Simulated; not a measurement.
**Zone-centre phonons of Ga2AsN at 8 GPa: input and output**

All numbers below come from an electronic-structure code, DFT PBE, scalar-relativistic, plane waves, PAW.

Launched with:
```bash
dft run input.yaml --threads 2 --pin off --max-ram 6144MiB --backend cpu --events-out ev --progress --plain --runs-dir out
```

Input (bare energies are in eV):
```yaml
crystal:
  lattice:
    - [1.7622948006, 1.0174613775, 5.9723069323]
    - [-1.7622948006, 1.0174613775, 5.9723069323]
    - [0.0, -2.0349227551, 5.9723069323]
  atoms:
    - { symbol: Ga, position: [-0.0171177889, -0.0171177889, -0.0171177889] }
    - { symbol: Ga, position: [0.5136973646, 0.5136973646, 0.5136973646] }
    - { symbol: As, position: [0.3786790623, 0.3786790623, 0.3786790623] }
    - { symbol: "N", position: [0.874741362, 0.874741362, 0.874741362] }
basis:
  ecutwfc: 420
kpoints:
  mp_grid: { grid: [12, 12, 12] }
hamiltonian:
  xc: pbe
scf:
  occupations: { method: fermi_dirac, width: 0.15 }
output:
  eigenvalues: true
phonons:
  method: dfpt
  eigenvectors: true
```

Results section of the output:
```
--- Phonons (Γ-DFPT): 8 representative perturbations + reference, on 476 of 1728 k-points (Σ response iterations 31) ---
  k mesh reduced under 2 symmetry operations, with k and −k counted as one. Each operation leaves every solved perturbation unchanged. A smaller set is not used because it would not reduce the number of displacements ...
  ASR residual: 1.109e-4 → 0.000e0 eV/Å²; symmetrization residual: 1.084e-5 eV/Å²
  ASR residual per site (eV/Å²): 1.78e-5 1.48e-5 5.15e-5 1.11e-4
  Γ frequencies (cm⁻¹): 0.00 0.00 0.00 72.82 72.82 242.07 281.81 281.81 292.19 377.67 377.67 571.27
  non-analytic LO–TO correction: not included (Born effective charges unavailable; polar crystals: no LO–TO splitting at Γ)
```

It took 10 min on 2 threads of Oxide Virtual Turin-like Processor (Zen 5), with other jobs on the host, peak memory 3 GiB.

The cell was built by swapping an element in a database structure (itself possibly hypothetical) and relaxing; it need not be the stable form of this composition. In a metal, frequencies and elastic constants depend on the k mesh and the smearing, soft modes and shear constants most.